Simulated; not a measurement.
Here is an unrelaxed guess for Si3F.

```cif
data_structure
_symmetry_space_group_name_H-M 'P 1'
_symmetry_Int_Tables_number 1
_cell_length_a 3.9991
_cell_length_b 3.9991
_cell_length_c 3.7552
_cell_angle_alpha 90.000
_cell_angle_beta 90.000
_cell_angle_gamma 90.000
_cell_volume 60.06
loop_
_atom_site_label
_atom_site_type_symbol
_atom_site_fract_x
_atom_site_fract_y
_atom_site_fract_z
_atom_site_occupancy
Si1 Si 0.00000 0.50000 0.00000 1
Si2 Si 0.50000 0.00000 0.00000 1
Si3 Si 0.00000 0.00000 0.50000 1
F1 F 0.50000 0.50000 0.50000 1
```

Method: DFT PBE, scalar-relativistic, plane waves, PAW. Settings: cutoff 420 eV, Γ-centred mesh 4×4×4 on the computed 4-atom cell, Gaussian smearing of 0.10 eV; no spin polarisation.

The zero of energy is the elements' standard structures at the same level (F₂ as a molecule); no fitted shifts are applied.

Question: What does a single point on this coarse mesh give?

Answer: The pressure is -3.9 GPa (the mean over three directions, positive in compression), the largest force is 0.00 eV/Å (symmetry fixes the atoms), and the energy is +0.14 eV/atom against the elements. The shortest distance is 2.74 Å.

Question: Is it a good guess?

Answer: A fair one: relaxing gains about 0.14 eV/atom (the start's value is from the coarse mesh, so the gain is rough) in 25 ionic steps and ends at 0.00 eV/atom on the finer mesh. The symmetry stays P4/mmm (No. 123). The volume per atom shrinks by 6.4 %, from 15.0 to 14.0 Å³. The shortest distance goes from 2.74 Å (Si–F and Si–Si) to 2.66 Å (Si–F and Si–Si). The ratio c/a of the conventional cell changes by a factor of 0.62. Conventional cell: a = 4.598 Å, c = 2.658 Å. Around Si on a site of symmetry mmm lie 4 F at 2.66 Å, 6 Si at 2.66 Å and 4 Si at 3.25 Å; Si on a site of symmetry 4/mmm has 10 Si at 2.66 Å and 4 F at 3.25 Å; F has 8 Si at 2.66 Å, 2 F at 2.66 Å and 4 Si at 3.25 Å (long against covalent radii, as for large ions).

The last run used a 10×10×18 mesh (in the run's order of axes) for its 4-atom cell and Gaussian smearing of 0.10 eV. The k mesh leaves some 4 meV/atom of noise in the energy of each metallic cell. An odd number of electrons in the primitive cell allows no gap without spin; a larger cell or a magnetic state could open one. The relaxation can't lower the symmetry of the start, and the grade says only how near the guess is to its own end. A structure relaxed within its symmetry needn't be a true minimum. Another cell of Si3F relaxed alike, in Fm-3m, lies 176 meV/atom lower, so this cell isn't the stable form at this level.

Wall times with 4 atoms in the input, where recorded: PBE single point (3 runs), 1.1 to 5.3 s each; PBE cell relaxation (3 runs), 18 s to 4.2 min each. They ran on one thread of Arm Neoverse V1. Launch command: `dft run input.yaml --threads 1 --pin off --max-ram 2560MiB --backend cpu --events-out ev --progress --plain --runs-dir out`. This isn't a like-for-like benchmark. The hosts were shared, and the program was a development build.
